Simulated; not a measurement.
# What a trial cell of Cs₂Ag relaxes into

The calculation used an electronic-structure code, DFT PBE, scalar-relativistic, plane waves, PAW. Cutoff 420 eV, Γ-centred k mesh, Gaussian smearing, no spin polarisation in the final step.

The start puts Cs₂Ag on the sites of a reported ThCu2 cell (P6/mmm, No. 191), with Ag in place of Th, Cs in place of Cu, at a guessed volume.

```yaml
crystal:
  lattice:
    - [5.39259, 0.00000, 0.00000]
    - [-2.69629, 4.67012, 0.00000]
    - [0.00000, 0.00000, 4.25731]
  atoms:
    - { symbol: Cs, position: [0.33333, 0.66667, 0.50000] }
    - { symbol: Cs, position: [0.66667, 0.33333, 0.50000] }
    - { symbol: Ag, position: [0.00000, 0.00000, 0.00000] }
```

Cell and atoms relax at zero pressure; the relaxation can't lower the symmetry of the start. After a coarse first stage the cell is made exact in the group found at 0.06 Å.

Energies over the elements count from the elements' standard structures at the same level, with no empirical corrections.

Problem. Describe the relaxed structure.

Solution. It keeps P6/mmm (No. 191). Conventional cell: a = 6.703 Å, c = 4.417 Å. Around Cs lie 3 Cs at 3.87 Å, 2 Cs at 4.42 Å and 6 Ag at 4.46 Å; Ag is coordinated by 2 Ag at 4.42 Å and 12 Cs at 4.46 Å.

```cif
data_structure
_symmetry_space_group_name_H-M 'P6/mmm'
_symmetry_Int_Tables_number 191
_cell_length_a 6.7030
_cell_length_b 6.7030
_cell_length_c 4.4173
_cell_angle_alpha 90.000
_cell_angle_beta 90.000
_cell_angle_gamma 120.000
_cell_volume 171.88
loop_
_atom_site_label
_atom_site_type_symbol
_atom_site_symmetry_multiplicity
_atom_site_Wyckoff_symbol
_atom_site_fract_x
_atom_site_fract_y
_atom_site_fract_z
_atom_site_occupancy
Cs1 Cs 2 d 0.33333 0.66667 0.50000 1
Ag1 Ag 1 a 0.00000 0.00000 0.00000 1
```

Problem. What are its volume, energy, density and gap?

Solution. The volume per atom is 57.29 Å³ and the density is 3.61 g/cm³. The energy over the elements is 0.24 eV/atom and the gap on the 12×12×10 mesh is 0 eV (a metal).

The final run used a 12×12×10 mesh on its 3-atom cell and 0.10 eV smearing. For metals, differences of a few meV/atom aren't resolved. A structure relaxed within its symmetry needn't be a true minimum. The steps took of the order of 2 core-minutes in all.